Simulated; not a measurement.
Theory: DFT PBE, scalar-relativistic, plane waves, PAW. Cutoff 420 eV, Γ-centred meshes of about 0.25 Å⁻¹ or finer for metals and 0.3 Å⁻¹ for insulators (2π included), Gaussian smearing. No spin polarisation.

A search over trial structures of ZrTe3Pd gave this relaxed cell.

```cif
data_structure
_symmetry_space_group_name_H-M 'P2_1/m'
_symmetry_Int_Tables_number 11
_cell_length_a 6.2534
_cell_length_b 3.9921
_cell_length_c 10.9857
_cell_angle_alpha 90.000
_cell_angle_beta 104.873
_cell_angle_gamma 90.000
_cell_volume 265.06
loop_
_atom_site_label
_atom_site_type_symbol
_atom_site_symmetry_multiplicity
_atom_site_Wyckoff_symbol
_atom_site_fract_x
_atom_site_fract_y
_atom_site_fract_z
_atom_site_occupancy
Zr1 Zr 2 e 0.19187 0.75000 0.34424 1
Te1 Te 2 e 0.38535 0.25000 0.19452 1
Te2 Te 2 e 0.88409 0.25000 0.18490 1
Te3 Te 2 e 0.26946 0.25000 0.55007 1
Pd1 Pd 2 e 0.86294 0.25000 0.93348 1
```

Task: Is this structure dynamically stable?

Result: As far as tested, yes. The phonons on a 1×2×1 q mesh of the computed 10-atom cell show no imaginary mode. (Phonon run: 6×8×4 k mesh, Gaussian smearing of 0.10 eV.) After random moves of the atoms it relaxes back. The optical modes at Γ run from 26 to 205 cm⁻¹. Zr has 6 Te at 2.96–3.03 Å, 1 Pd at 2.98 Å and 2 Te at 3.27–3.37 Å; Te on its first site has 2 Pd at 2.69 Å, 2 Zr at 3.03 Å and 2 Te at 3.11–3.15 Å; Te on its second site is surrounded by 1 Pd at 2.73 Å, 2 Zr at 3.00 Å, 2 Pd at 3.04 Å and 2 Te at 3.11–3.15 Å; Pd is surrounded by 3 Te at 2.69–2.73 Å, 2 Pd at 2.79 Å, 1 Zr at 2.98 Å and 2 Te at 3.04 Å; 1 more site not described.

Spin–orbit coupling, which can matter for Te, is left out. Phonons of metals hang on the k mesh and the smearing.

Wall-clock times, where recorded: PBE cell relaxation (10 atoms), 18 min on one thread; PBE phonon run, 45 min on 3 threads. They ran on Intel Xeon at 2.7 GHz. Launch command of the longer: `dft run input.yaml --threads 3 --pin off --max-ram 7680MiB --backend cpu --events-out ev --progress --plain --runs-dir out`. The times give a sense of scale, and aren't a controlled comparison. The hosts were shared, so the times are rough. The program was a development build.
